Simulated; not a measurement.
**EuS (rocksalt): a single-point run**

The task is a single-point run on EuS (rocksalt). The structure is shown as the input types it.

Computed with an electronic-structure code (DFT PBEsol+U, scalar-relativistic, plane waves, PAW, unless a step's input says otherwise).

1 further run of the same task is left out (set aside as unsound or not needed).

**1. The starting structure**

Symmetry: Fm-3m, No. 225, cubic system. The conventional cell has a = 5.957 Å, b = 5.957 Å, c = 5.957 Å, α = 90.00°, β = 90.00°, γ = 90.00°. Eu (site symmetry m-3m) is surrounded by 6 S at 2.98 Å. S (site symmetry m-3m) is surrounded by 6 Eu at 2.98 Å.

Coordinates:

```cif
data_structure
_symmetry_space_group_name_H-M 'Fm-3m'
_symmetry_Int_Tables_number 225
_cell_length_a 5.9570
_cell_length_b 5.9570
_cell_length_c 5.9570
_cell_angle_alpha 90.000
_cell_angle_beta 90.000
_cell_angle_gamma 90.000
_cell_volume 211.39
loop_
_atom_site_label
_atom_site_type_symbol
_atom_site_symmetry_multiplicity
_atom_site_Wyckoff_symbol
_atom_site_fract_x
_atom_site_fract_y
_atom_site_fract_z
_atom_site_occupancy
Eu1 Eu 4 b 0.50000 0.00000 0.00000 1
S1 S 4 a 0.00000 0.00000 0.00000 1
```

**2. The run**

input.yaml reads:

```yaml
crystal:
  lattice:
    - [0.0, 2.978501867, 2.978501867]
    - [2.978501867, 0.0, 2.978501867]
    - [2.978501867, 2.978501867, 0.0]
  atoms:
    - { symbol: Eu, position: [0.5, 0.5, 0.5], spin: 7.0 }
    - { symbol: S, position: [0.0, 0.0, 0.0] }
basis:
  ecutwfc: 420
  ecutrho_ratio: 4
kpoints:
  mp_grid: { grid: [1, 1, 1] }
hamiltonian:
  xc: pbesol
  hubbard: { sites: [{ species: Eu, l: f, u_eff: 6.0 }] }
scf:
  occupations: { method: gaussian, width: 0.05 }
  max_iter: 100
output:
  forces: true
  stress: true
magnetization:
  spin_polarized: true
```

Started as:

```bash
$ dft run input.yaml --threads 4 --pin off --max-ram 9216MiB --backend cpu --events-out ev --progress --plain --runs-dir out
```

What it wrote:

```text
Warning: crystal.symmetry: left for the order of Eu's open 4f shell — unitary ops 48 → 1 (the run's iterations solve that shell at the Γ point alone, where a group saves them nothing, and its lowest order is sought among those that keep no operation: nothing is wrong with the run, but its result does not have the whole symmetry of the cell. A relaxation that reads its state is made as that stands; a phonon run, and another relaxation or dynamics that doesn't go on from its input's single point (magnetization.spin_polarized), keeps its input's symmetry and loses the order: type crystal.symmetry.detect: false there, as far as it allows that. To keep the whole group here type crystal.symmetry.detect: true: the run then seeks the lowest of the orders that the group keeps, and can end higher)
Warning: RAYON_NUM_THREADS=4 ignored (pool sized by the plan → 4); use --threads N
Eu: projections on atomic orbitals take those of the free atom [Kr 4d10] 4f7 5s2 5p6 5d0 6s2, of charge +0.00 (hamiltonian.pseudopotentials.projection_atoms); the dataset's partial waves leave at most 1.0e-3 of an orbital's norm unspanned inside its sphere
S: projections on atomic orbitals take those of the free atom [Ne] 3s2 3p4, of charge +0.00 (hamiltonian.pseudopotentials.projection_atoms); the dataset's partial waves leave at most 1.6e-7 of an orbital's norm unspanned inside its sphere
Engine: dft, aarch64-unknown-linux-gnu
Pseudopotentials: kind: paw
Pseudopotential: Eu, paw, valence charge 17, recommended cutoff 420 eV (normal), Eu.paw
Pseudopotential: S, paw, valence charge 6, recommended cutoff 420 eV (normal), S.paw
Functional definition: PBEsol
  exchange = pbesol_x
  correlation = pbesol_c
Crystal: 2 atoms, lattice volume = 52.847 Å³
Basis set: ecut = 420 eV, 1037 PW (Γ), exchange–correlation on 60×60×60 points (8 copies of the dense FFT grid, shifted against one another)
Bands: 19, of which v1, the nominal top of the filled ones, is band 12 counted from 1 (11 counted from 0)
Symmetry: 1 space group operations
k-points: 1
Non-local potential: Eu, projectors of the file, l = 0: 3, l = 1: 2, l = 2: 2, l = 3: 3
Non-local potential: S, projectors of the file, l = 0: 2, l = 1: 2, l = 2: 2
PAW form: soft (Blöchl's): semilocal exchange-correlation on the pseudo side does not see the compensation charge
PAW frozen core: Eu, regenerated for the run's functional, and the local potential with it (the file was generated under x = pbe(κ = 0.804, μ = 0.2195149727645171), c = pbe(β = 0.06672455060314922))
PAW frozen core: S, regenerated for the run's functional, and the local potential with it (the file was generated under x = pbe(κ = 0.804, μ = 0.2195149727645171), c = pbe(β = 0.06672455060314922))
PAW one-centre angular grid: Eu, 590 points (default); XC on 64 Gauss nodes
PAW one-centre angular grid: S, 110 points (default); XC on 64 Gauss nodes
Initial density: superposition of atomic densities (chi_scale 0.1, normalization cell)
Starting moments: Σ|m| = 7 μB on 1 of 2 sites
Initial wavefunctions: pseudopotential atomic-orbital guess
Functional: x = pbesol(κ = 0.804, μ = 0.12345679012345678), c = pbesol(β = 0.046)
SCF iter   1: F=—  HF=-9543.275250 eV  |F-HF|=—  |Δ(HF+E_count)|=         —  Δρ=6.75e-2 (↑6.75e-2 ↓3.96e-2)  dr2=6.33e0  dr2_m=6.15e-1  M=7.000 μB ∫|m|=7.002 μB  β_m=0.30  ethr=3.10e-3  ⟨swp⟩=6.0  Hψ=172  notcnv=0
Mixer restart at iter 1: flushing history
preconditioner: auto → Kerker (q_TF=auto, 2.375 Å⁻¹)  [metal: Δε(μ)=0.051 eV  Ē_g=12.176 eV  σ=0.050 eV  W_gap=0.49  n_scr=14 (ndim 8)  ℏωp=23.4 eV  f_vac=0.000  D(μ)=28.46/eV (n_scr^D=868)]
spin=Collinear: Kerker preconditioning applied to the charge; magnetization (m = ρ↑ − ρ↓) channel mixes plain (no charge-response kernel on spin).
SCF iter   2: F=—  HF=-9543.059648 eV  |F-HF|=—  |Δ(HF+E_count)|=   2.16e-1  Δρ=4.94e-2 (↑4.94e-2 ↓2.96e-2)  dr2=3.67e0  dr2_m=3.18e-1  M=7.000 μB ∫|m|=7.005 μB  β_m=0.65  ethr=3.10e-3  ⟨swp⟩=3.0  Hψ=84  notcnv=0  defer=4
preconditioner: auto → none  [insulator: Δε(μ)=0.058 eV  Ē_g=11.912 eV  σ=0.050 eV  W_gap=0.56  n_scr=14 (ndim 8)  ℏωp=23.4 eV  f_vac=0.000  D(μ)=26.19/eV (n_scr^D=748)  ε∞_Penn≈4.9]
SCF iter   3: F=—  HF=-9543.974522 eV  |F-HF|=—  |Δ(HF+E_count)|=   9.15e-1  Δρ=2.80e-2 (↑2.80e-2 ↓6.81e-3)  dr2=5.20e-1  dr2_m=7.57e-2  M=7.000 μB ∫|m|=7.008 μB  β_m=0.69  ethr=3.10e-3  ⟨swp⟩=3.0  Hψ=82  notcnv=0  defer=4
SCF iter   4: F=—  HF=-9544.772104 eV  |F-HF|=—  |Δ(HF+E_count)|=   7.98e-1  Δρ=7.23e-3 (↑7.23e-3 ↓5.67e-3)  dr2=8.30e-2  dr2_m=2.42e-3  M=7.000 μB ∫|m|=7.000 μB  β_m=0.65  ethr=2.26e-3  ⟨swp⟩=3.0  Hψ=111  notcnv=0  defer=4
SCF iter   5: F=—  HF=-9544.835475 eV  |F-HF|=—  |Δ(HF+E_count)|=   6.34e-2  Δρ=3.77e-3 (↑3.77e-3 ↓1.73e-3)  dr2=1.93e-2  dr2_m=8.88e-4  M=7.000 μB ∫|m|=7.000 μB  β_m=0.70  ethr=3.61e-4  ⟨swp⟩=2.5  Hψ=72  notcnv=0  defer=4
SCF iter   6: F=—  HF=-9544.829041 eV  |F-HF|=—  |Δ(HF+E_count)|=   6.43e-3  Δρ=1.57e-3 (↑1.57e-3 ↓4.07e-4)  dr2=2.54e-3  dr2_m=2.29e-4  M=7.000 μB ∫|m|=7.000 μB  β_m=0.85  ethr=8.37e-5  ⟨swp⟩=3.0  Hψ=65  notcnv=0  defer=4
SCF iter   7: F=—  HF=-9544.828829 eV  |F-HF|=—  |Δ(HF+E_count)|=   2.12e-4  Δρ=3.51e-4 (↑3.51e-4 ↓1.74e-4)  dr2=1.91e-4  dr2_m=1.02e-5  M=7.000 μB ∫|m|=7.000 μB  β_m=0.66  ethr=1.11e-5  ⟨swp⟩=2.0  Hψ=66  notcnv=0  defer=4
SCF iter   8: F=—  HF=-9544.828822 eV  |F-HF|=—  |Δ(HF+E_count)|=   7.36e-6  Δρ=5.81e-5 (↑5.81e-5 ↓5.77e-5)  dr2=3.42e-6  dr2_m=9.00e-7  M=7.000 μB ∫|m|=7.000 μB  β_m=0.69  ethr=8.30e-7  ⟨swp⟩=2.5  Hψ=67  notcnv=0  defer=4
SCF iter   9: F=—  HF=-9544.828825 eV  |F-HF|=—  |Δ(HF+E_count)|=   3.29e-6  Δρ=3.47e-5 (↑3.47e-5 ↓2.35e-5)  dr2=1.10e-6  dr2_m=2.00e-7  M=7.000 μB ∫|m|=7.000 μB  β_m=0.68  ethr=1.49e-8  ⟨swp⟩=2.5  Hψ=62  notcnv=0  defer=4
SCF iter  10: F=—  HF=-9544.828825 eV  |F-HF|=—  |Δ(HF+E_count)|=   2.28e-7  Δρ=1.34e-5 (↑1.34e-5 ↓5.68e-6)  dr2=1.32e-7  dr2_m=2.58e-8  M=7.000 μB ∫|m|=7.000 μB  β_m=0.63  ethr=4.78e-9  ⟨swp⟩=3.0  Hψ=62  notcnv=0  defer=4
SCF iter  11: F=-9544.828825 eV  HF=-9544.828825 eV  |F-HF|=3.58e-9  |Δ(HF+E_count)|=   3.93e-8  Δρ=2.44e-6 (↑2.42e-6 ↓2.44e-6)  dr2=3.68e-9  dr2_m=2.31e-9  M=7.000 μB ∫|m|=7.000 μB  ethr=4.35e-10  ⟨swp⟩=6.5  Hψ=199  notcnv=0
SCF 1 converged in 11 iterations: F = -9544.828825 eV  dr2 = 3.68e-9
SCF converged after 11 iterations
Magnetization: 7.0000 μB (15.0000 up, 8.0000 down)
Absolute magnetization: 7.0001 μB (∫|ρ↑−ρ↓|, with the PAW one-centre terms)
Spin contamination: 0.0039 ħ² per cell (⟨S²⟩ above its minimum at these occupations)
Per-site moments (μB) at R_I (Å): [(6.867249890763811, 1.2286320201374998), (0.03342494287433642, 1.2286320201374998)]
Free energy (F): -9544.828825 eV
Harris-Foulkes:  -9544.828825 eV  (|F-HF|=3.58e-9)
Internal energy: -9544.828825 eV  (E = F + TS)
E sigma→0 (E₀):  -9544.828825 eV
Fermi energy:    10.801613 eV
--- Per-component energies (eV) ---
  E_band       = -3.709066
  E_kinetic    = 473.242361
  E_local      = -2185.004230  (includes V_loc(G=0)·N_el)
  E_nonlocal   = 518.699927
  E_hartree    = 872.042737
  E_xc         = -274.453069
  E_vxc        = -292.744221  (∫ρ·V_xc dr)
  E_hubbard    = 0.238221  (on-site DFT+U / exact-exchange correction)
  E_vhub       = -20.752210  (the Hubbard potential's part of the band-sum identity)
  E_paw        = -6880.600168  (= ΣΔE_a)
  E_vpaw       = -241.234497  (= ΣTr[D̂ρ^β])
  E_aug_tail   = 0.000001  (compensation charges beyond the density's cutoff)
  E_ewald      = -2069.643386
  E_core_change = 0.648780  (= ΣΔE_core)
  E_smearing   = -0.000000  (= −TS)
  E_closure    = -0.000000  (closes the sum)
  Σ components = -9544.828825   (vs F -9544.828825, Δ=0.00e0)
--- Forces (eV/Å), atoms counted from 1 ---
  atom   1  Eu    -0.00019555     0.00015962    -0.00013723
  atom   2  S      0.00013110    -0.00012756     0.00013192
  max |Σ_I F_I| component: 6.44e-5 eV/Å
--- Stress (GPa, compression-positive) ---
       29.518350      -0.000046       0.000005
       -0.000046      29.518351      -0.000001
        0.000005      -0.000001      29.518174
  P = ⅓ Tr σ = 29.5183 GPa (295.183 kbar)
--- Band table (eV) ---
  k-point 0 ↑: bands = ["-31.1691", "-9.9688", "-9.9688", "-9.9688", "-1.2730", "7.2002", "7.2003", "7.2003", "7.4780", "7.6652", "7.6652", "7.6652", "10.0499", "10.0499", "10.0499", "11.5533", "11.5533", "11.5533", "12.1317"]
  k-point 0 ↓: bands = ["-28.0579", "-7.6385", "-7.6384", "-7.6384", "-1.1722", "9.5202", "9.5202", "9.5202", "12.2200", "12.2200", "12.2200", "12.4975", "13.1815", "13.1815", "17.0642", "18.3854", "18.3854", "18.3854", "18.3984"]
Occupation matrices written to <dir>
```

Wall time 0.97 s (4 threads of Arm Neoverse V1, shared host); peak memory 0.32 GiB.

**3. Checking the result**

This run ends as converged, with warnings (stability check not made, symmetry narrowed by open shell). It gives a pressure of 30 GPa, which is large; a structure far from rest gives such values too, whatever the setting.

In the input, kpoints.mp_grid.grid is [1, 1, 1]. The zone is sampled at a single point, which suits only large cells or molecules.

Run again and compare: set kpoints.mp_grid.grid to [8, 8, 8].

**4. A check with that setting changed**

Other changes include scf.max_iter, scf.lower_state_search, output requests, the start file.

Edit input.yaml of step 2 so:

```diff
@@ -12,3 +12,3 @@
 kpoints:
-  mp_grid: { grid: [1, 1, 1] }
+  mp_grid: { grid: [8, 8, 8] }
 hamiltonian:
@@ -18,3 +18,3 @@
   occupations: { method: gaussian, width: 0.05 }
-  max_iter: 100
+  lower_state_search: "off"
 output:
@@ -22,3 +22,12 @@
   stress: true
+  eigenvalues: true
+  populations: true
+  hubbard: { sites: [{ species: Eu, l: f }] }
 magnetization:
   spin_polarized: true
+checkpoint:
+  read: start.run
+  write: ck
+  compress: false
+  write_wavefunctions: false
+  write_every: 100000
```

Started as:

```bash
$ dft run input.yaml --threads 4 --pin off --max-ram 9216MiB --backend cpu --events-out ev --progress --plain --runs-dir out
```

Excerpt of the output:

```text
[...]
Basis set: ecut = 420 eV, 1037 PW (Γ), exchange–correlation on 60×60×60 points (8 copies of the dense FFT grid, shifted against one another)
[...]
Magnetic group: BNS 225.116 (UNI 1618), of the structure as read, at distance tolerance 3.8e-5 Å
k-points: 29 of 512
[...]
SCF iter   1: F=—  HF=-9553.428500 eV  |F-HF|=—  |Δ(HF+E_count)|=         —  Δρ=5.49e-4 (↑5.49e-4 ↓1.44e-4)  dr2=3.26e-4  dr2_m=2.68e-5  M=7.000 μB ∫|m|=7.140 μB  β_m=0.30  ethr=1.33e-6  ⟨swp⟩=3.0  Hψ=8357  notcnv=0
preconditioner: auto → none  [insulator: Δε(μ)=0.569 eV  Ē_g=13.592 eV  σ=0.050 eV  W_gap=1.00  n_scr=14 (ndim 8)  ℏωp=23.4 eV  f_vac=0.000  D(μ)=0.00/eV (n_scr^D=0)  ε∞_Penn≈4.0]
SCF iter   2: F=—  HF=-9553.428420 eV  |F-HF|=—  |Δ(HF+E_count)|=   8.00e-5  Δρ=2.26e-4 (↑2.26e-4 ↓5.00e-5)  dr2=3.62e-5  dr2_m=6.99e-6  M=7.000 μB ∫|m|=7.140 μB  β_m=0.37  ethr=1.33e-6  ⟨swp⟩=2.4  Hψ=1561  notcnv=0
[...]
SCF iter   4: F=—  HF=-9553.428428 eV  |F-HF|=—  |Δ(HF+E_count)|=   5.25e-6  Δρ=4.10e-5 (↑4.10e-5 ↓1.22e-5)  dr2=1.58e-6  dr2_m=1.61e-7  M=7.000 μB ∫|m|=7.142 μB  β_m=0.49  ethr=1.42e-8  ⟨swp⟩=2.0  Hψ=1741  notcnv=0
SCF iter   5: F=-9553.428427 eV  HF=-9553.428427 eV  |F-HF|=6.90e-8  |Δ(HF+E_count)|=   4.57e-7  Δρ=1.07e-5 (↑1.05e-5 ↓1.07e-5)  dr2=9.48e-9  dr2_m=4.93e-8  M=7.000 μB ∫|m|=7.142 μB  ethr=4.35e-10  ⟨swp⟩=4.5  Hψ=5449  notcnv=0
[...]
SCF converged after 5 iterations
Magnetization: 7.0000 μB (15.0000 up, 8.0000 down)
[...]
Free energy (F): -9553.428427 eV
[...]
E sigma→0 (E₀):  -9553.428427 eV
Fermi energy:    9.137903 eV
[...]
  P = ⅓ Tr σ = -2.1137 GPa (-21.137 kbar)
[...]
```

Wall time 1.6 s (4 threads of Arm Neoverse V1, shared host); peak memory 0.4 GiB.

| run | ending | energy change | pressure (GPa) | gap (eV) | abs. moment (μB) | force (eV/Å) | cycles | time |
| --- | --- | --- | --- | --- | --- | --- | --- | --- |
| first try | converged | +4.30 eV/atom | 29.5 | 1.50 | 7.00 | 0.00 | 11 | 0.97 s |
| second try | converged | 0 | -2.1 | 0.58 | 7.14 | 0.00 | - | 1.6 s |

**5. Outcome**

| quantity | value |
| --- | --- |
| first try | converged, 11 SCF cycles |
| fault in the input | one k-point |
| second try | converged, 5 SCF cycles |
| energy (zero set by the potentials) | -9553.4284 eV |
| pressure | -2.11 GPa |
| gap on the mesh | 0.58 eV |
| absolute moment | 7.14 μB |
| largest force | 0.000 eV/Å |

What this shows: Both runs converge, but the first lies +4.30 eV/atom from the second; on mending, the pressure goes from 29.5 to -2.1 GPa, the gap on the mesh goes from 1.50 to 0.58 eV, the absolute moment goes from 7.00 to 7.14 μB. The second, on usual settings, is the one to trust of the two, though its own convergence isn't tested here. The gap of the reference lacks spin-orbit coupling, though the cell holds Eu.
